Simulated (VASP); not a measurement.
# SiC: relaxed cell and band gap, by functional

SiC, F-43m (no. 216), 2 atoms in the cell.

| Functional | Volume (Å³/atom) | Change from the starting volume (fraction) | Gap, path and mesh (eV) | Time (s) |
|---|---|---|---|---|
| RPBE | 10.63 | 0.028 | 1.39 | 47 |
| revPBE | 10.60 | 0.024 | 1.38 | 46 |
| PW91 | 10.50 | 0.015 | 1.41 | 47 |
| BLYP | 10.76 | 0.040 | 1.73 | 69 |
| optPBE exchange with PBE correlation | 10.47 | 0.012 | 1.26 | 46 |
| optB88 exchange with PBE correlation | 10.40 | 0.005 | 1.27 | 45 |
| optB86b exchange with PBE correlation | 10.35 | 0.000 | 1.12 | 39 |
| PW86R exchange with PBE correlation | 10.69 | 0.034 | 1.70 | 50 |
| CX exchange with PBE correlation | 10.32 | -0.002 | 1.04 | 47 |

## Input of the first row

INCAR.step1:
```
SYSTEM = SiC
PREC     = Accurate       ! precision mode
ENCUT    = 600            ! plane-wave cutoff, eV
EDIFF    = 1E-7           ! SCF threshold, eV
ISMEAR   = 0              ! smearing method
SIGMA    = 0.02           ! smearing width, eV
LREAL    = .False.        ! projectors in reciprocal space
LASPH    = .True.         ! aspherical terms in the spheres
GGA_COMPAT= .False.      
ALGO     = Normal         ! electronic algorithm
NELM     = 150            ! most SCF steps
ISIF     = 3              ! what is computed and relaxed
LWAVE    = .False.        ! write WAVECAR
LCHARG   = .False.        ! write CHGCAR
GGA      = RP             ! functional
IBRION   = 2              ! ionic algorithm
EDIFFG   = -0.005         ! ionic threshold
NSW      = 60             ! ionic steps
```

INCAR.step2, as INCAR.step1 but for:
```
- NSW = 60
+ NSW = 40
```

INCAR.step3, as INCAR.step2 but for:
```
- ISIF = 3
- IBRION = 2
- EDIFFG = -0.005
- NSW = 40
+ ISIF = 2
+ NBANDS = 11
```

KPOINTS:
```
k-points
0
Gamma
  8 8 8
```

KPOINTS_OPT:
```
path GXWKGLUWLK,UX
8
line-mode
reciprocal
 0.0000000000  0.0000000000  0.0000000000  G
 0.5000000000  0.0000000000  0.5000000000  X

 0.5000000000  0.0000000000  0.5000000000  X
 0.5000000000  0.2500000000  0.7500000000  W

 0.5000000000  0.2500000000  0.7500000000  W
 0.3750000000  0.3750000000  0.7500000000  K

 0.3750000000  0.3750000000  0.7500000000  K
 0.0000000000  0.0000000000  0.0000000000  G

 0.0000000000  0.0000000000  0.0000000000  G
 0.5000000000  0.5000000000  0.5000000000  L

 0.5000000000  0.5000000000  0.5000000000  L
 0.6250000000  0.2500000000  0.6250000000  U

 0.6250000000  0.2500000000  0.6250000000  U
 0.5000000000  0.2500000000  0.7500000000  W

 0.5000000000  0.2500000000  0.7500000000  W
 0.5000000000  0.5000000000  0.5000000000  L

 0.5000000000  0.5000000000  0.5000000000  L
 0.3750000000  0.3750000000  0.7500000000  K

 0.6250000000  0.2500000000  0.6250000000  U
 0.5000000000  0.0000000000  0.5000000000  X
```

POSCAR.step1:
```
SiC
1.0
    0.0000000000      2.1790000000      2.1790000000
    2.1790000000      0.0000000000      2.1790000000
    2.1790000000      2.1790000000      0.0000000000
Si C
1 1
Direct
    0.0000000000      0.0000000000      0.0000000000
    0.7500000000      0.7500000000      0.7500000000
```

Commands (each step's output is kept before the next begins):
```
cat potpaw_PBE.64/Si/POTCAR potpaw_PBE.64/C/POTCAR > POTCAR
cp INCAR.step1 INCAR
cp POSCAR.step1 POSCAR
mpirun -np 1 vasp_std > vasp.out
cp CONTCAR POSCAR
rm WAVECAR CHG
cp INCAR.step2 INCAR
mpirun -np 1 vasp_std > vasp.out
cp CONTCAR POSCAR
rm WAVECAR CHG
cp INCAR.step3 INCAR
mpirun -np 1 vasp_std > vasp.out
```

Changes of the last row against the first:
```
(all steps)
- GGA = RP
+ GGA = CX
```

VASP 6.6.1 took 47 s on 1 core (Intel Xeon Platinum 8375C @ 2.90GHz (Ice Lake)), a shared host.
